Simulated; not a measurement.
**A trial form of Li6Sn**

Theory: DFT PBE, scalar-relativistic, plane waves, PAW. Cutoff 420 eV, Gaussian smearing, Γ-centred meshes. Cell and atoms relax first on a coarse mesh and then on a finer one. In between, the cell is made exact in the group found at 0.06 Å. In metals the finer mesh still leaves noise of several meV/atom or more. The steps can't lower the symmetry of their start. No spin polarisation.

The cell of Li6Sn is invented: random cell by space group and Wyckoff sites (Im-3m, No. 229). The dimensions are guesses.

```cif
data_structure
_symmetry_space_group_name_H-M 'P 1'
_symmetry_Int_Tables_number 1
_cell_length_a 5.2073
_cell_length_b 5.2073
_cell_length_c 5.2073
_cell_angle_alpha 109.471
_cell_angle_beta 109.471
_cell_angle_gamma 109.471
_cell_volume 108.70
loop_
_atom_site_label
_atom_site_type_symbol
_atom_site_fract_x
_atom_site_fract_y
_atom_site_fract_z
_atom_site_occupancy
Li1 Li 0.50000 0.75000 0.25000 1
Li2 Li 0.50000 0.25000 0.75000 1
Li3 Li 0.25000 0.50000 0.75000 1
Li4 Li 0.75000 0.50000 0.25000 1
Li5 Li 0.75000 0.25000 0.50000 1
Li6 Li 0.25000 0.75000 0.50000 1
Sn1 Sn 0.00000 0.00000 0.00000 1
```

Energies over the elements count from the elements' standard structures at the same level, with no fitted energy shifts. The references include grey tin.

Q: Which structure results?

A: The symmetry stays Im-3m (No. 229). The volume per atom grows by 48.2 %, from 15.5 to 23.0 Å³. The shortest distance goes from 2.13 Å (Li–Li) to 2.42 Å (Li–Li). The energy falls by about 0.17 eV/atom (the start's value is from the coarse mesh). Conventional cell: a = 6.855 Å. Around Li lie 4 Li at 2.42 Å, 2 Li at 3.43 Å and 4 Sn at 3.83 Å; Sn is surrounded by 24 Li at 3.83 Å (long against covalent radii, as for large ions).

```cif
data_structure
_symmetry_space_group_name_H-M 'P 1'
_symmetry_Int_Tables_number 1
_cell_length_a 5.9368
_cell_length_b 5.9368
_cell_length_c 5.9368
_cell_angle_alpha 109.471
_cell_angle_beta 109.471
_cell_angle_gamma 109.471
_cell_volume 161.07
loop_
_atom_site_label
_atom_site_type_symbol
_atom_site_fract_x
_atom_site_fract_y
_atom_site_fract_z
_atom_site_occupancy
Li1 Li 0.50000 0.75000 0.25000 1
Li2 Li 0.50000 0.25000 0.75000 1
Li3 Li 0.25000 0.50000 0.75000 1
Li4 Li 0.75000 0.50000 0.25000 1
Li5 Li 0.75000 0.25000 0.50000 1
Li6 Li 0.25000 0.75000 0.50000 1
Sn1 Sn 0.00000 0.00000 0.00000 1
```

Q: Give its energy and gap.

A: The energy over the elements is +0.38 eV/atom. The gap on the 8×8×8 mesh of the 7-atom cell is 0 eV (a metal).

It can't be a ground state, since the elements alone are lower.

The last run used Gaussian smearing of 0.10 eV. Symmetry constrained the relaxation, so the result can be a saddle point. Another cell of Li6Sn relaxed alike, in Im-3m, lies 90 meV/atom lower, so this cell isn't the stable form at this level.

Wall time of the runs with 7 atoms in the input, where recorded: PBE single point, 1.1 s; PBE cell relaxation (3 runs), 5.8 to 17 s each. They ran on one thread of AMD EPYC 7R13 (Zen 3). Launch command: `dft run input.yaml --threads 1 --pin off --max-ram 2560MiB --backend cpu --events-out ev --progress --plain --runs-dir out`. Each time covers all that its run computed. The hosts were shared, so the times are rough. The program was a development build.
